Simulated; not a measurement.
The calculation used DFT PBE, scalar-relativistic, plane waves, PAW. All cells share a 420 eV cutoff and Γ-centred k meshes spaced at most about 0.3 Å⁻¹ (2π included). No spin polarisation in the final relaxations.

These are static total energies at zero pressure. All come from trial cells, and lower structures may exist.

Question: Order these relaxed structures of Ce3HfO8 by energy, lowest first, with the energy over the lowest of them.
A.

Space group R-3m:H (No. 166). a = 3.812 Å, b = 3.812 Å, c = 37.035 Å, α = 90.00°, β = 90.00°, γ = 120.00°
```
atom  site  symmetry       x       y       z
  Ce    6c        3m  0.0000  0.0000  0.7533
  Ce    3a       -3m  0.0000  0.0000  0.0000
  Hf    3b       -3m  0.6667  0.3333  0.8333
   O    6c        3m  0.3333  0.6667  0.7317
   O    6c        3m  0.3333  0.6667  0.9783
   O    6c        3m  0.6667  0.3333  0.8910
   O    6c        3m  0.0000  0.0000  0.8164
```

B.

Space group P4/mmm (No. 123). a = 3.792 Å, b = 3.792 Å, c = 10.787 Å, α = 90.00°, β = 90.00°, γ = 90.00°
| atom | site | symmetry | x | y | z |
| --- | --- | --- | --- | --- | --- |
| Ce | 2g | 4mm | 0.0000 | 0.0000 | 0.7560 |
| Ce | 1d | 4/mmm | 0.5000 | 0.5000 | 0.5000 |
| Hf | 1c | 4/mmm | 0.5000 | 0.5000 | 0.0000 |
| O | 4i | 2mm. | 0.5000 | 0.0000 | 0.6282 |
| O | 4i | 2mm. | 0.5000 | 0.0000 | 0.1151 |

Answer: A (0 meV/atom), B (14 meV/atom). Forms: A Ce and Hf ordered on fluorite sites, R-3m; B Ce and Hf ordered on fluorite sites, P4/mmm. Counting O atoms around Ce and Hf (those within 1.25 times the shortest such distance or 1.15 times the sum of covalent radii): A has Ce 8, Hf 8; B has Ce 8, Hf 8.

These runs have no spin–orbit coupling, which can matter for Hf. The 4f shell of Ce is treated without a Hubbard U, which places its levels poorly. Cells relaxed within their symmetry can be saddle points. Some candidate types were left out of the draw beforehand, so a known form may be missing.

Cost: of two of the runs behind this (PBE cell relaxation; inputs of 12 atoms), the shorter took 2.7 min of wall time and the longer 13 min, on one thread of Intel Xeon at 2.5 GHz (Skylake/Cascade Lake). Launch command: `dft run input.yaml --threads 1 --pin off --max-ram 2560MiB --backend cpu --events-out ev --progress --plain --runs-dir out`. The hosts were shared, and the program was a development build.
